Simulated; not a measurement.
rocksalt-structured YbAs

**The experiment.** The Crystallography Open Database holds a cell as deposited of cubic YbAs (space group Fm-3m), temperature not stated (1963): a = 5.698 Å, 23.12 Å³/atom.

Method: PBE+U (U_eff = 6 eV on Yb 4f), scalar-relativistic; collinear spin; PAW, 420 eV, 8×8×8 k-mesh, Gaussian smearing of 0.05 eV; PAW files: the program's generated set soft_2.

```cif
data_structure
_symmetry_space_group_name_H-M 'Fm-3m'
_symmetry_Int_Tables_number 225
_cell_length_a 5.9092
_cell_length_b 5.9092
_cell_length_c 5.9092
_cell_angle_alpha 90.000
_cell_angle_beta 90.000
_cell_angle_gamma 90.000
_cell_volume 206.34
loop_
_atom_site_label
_atom_site_type_symbol
_atom_site_symmetry_multiplicity
_atom_site_Wyckoff_symbol
_atom_site_fract_x
_atom_site_fract_y
_atom_site_fract_z
_atom_site_occupancy
Yb1 Yb 4 b 0.50000 0.00000 0.00000 1
As1 As 4 a 0.00000 0.00000 0.00000 1
```

The start was a prototype's sites filled with these elements; the Crystallography Open Database holds the compound in this structure.

Magnetic state: non-magnetic, site spin moments none.

The cell above was scaled in volume, its shape and atoms being fixed by the lattice's symmetry. Energies are counted from the cell above.

Cell and atoms are those of this level's equilibrium.

```tsv
V (Å³/atom)	ΔE (meV/atom)	P (GPa)
24.37	12.8	3.0
24.76	6.6	2.1
25.28	1.6	1.0
25.79	0.0	0.0
26.31	1.5	-0.9
26.82	5.7	-1.7
27.60	16.7	-2.8
28.37	32.4	-3.7
```

(1) What do the points give for the equilibrium volume, the bulk modulus and its pressure derivative (third-order Birch–Murnaghan)?

Answer:

(1) V0 = 25.79 Å³/atom, B0 = 48 GPa, B0′ = 4.4.

B0·V0 = 47.7 GPa × 25.79 Å³ = 7.68 eV/atom sets the scale: near the minimum ΔE ≈ ½ B0 V0 x², with x = V/V0 − 1, and a pressure of 0.5 GPa squeezes the volume by about 1 %. At the ends of the curve: x = −5.5 % predicts 11.6 meV/atom and the run gives 12.8; x = +10.0 % predicts 38.5 meV/atom and the run gives 32.4. The lopsidedness is anharmonic: atoms resist being pushed together more than being pulled apart.

**Comparison.** The computed cell (5.909 Å, 25.79 Å³/atom) differs from the database's by +11.5 % in volume, about +3.7 % in length. PBE tends to overestimate volumes, and a Hubbard U, which takes the open shell out of the bonding, usually adds to that.

Scalar-relativistic only: spin–orbit splittings of the heavy atoms' levels are missing. The run wasn't fully tested for a lower electronic state. The run holds 0.9 f electrons more on Yb than the trivalent ion has, so it is divalent here. In such compounds it is trivalent as a rule, so this state is likely an artefact, and the extra f charge swells the ion. The run is a metal.

Run times: 8 of the runs behind this (inputs of 2 atoms) took 2.8 to 6.9 s of wall time each (median 3.1 s), on 4 threads of Arm Neoverse V2. Launch command: `dft run input.yaml --threads 4 --pin off --max-ram 7168MiB --backend cpu --events-out ev --progress --plain --runs-dir out`. The hosts were shared with other jobs. The program was a development build.
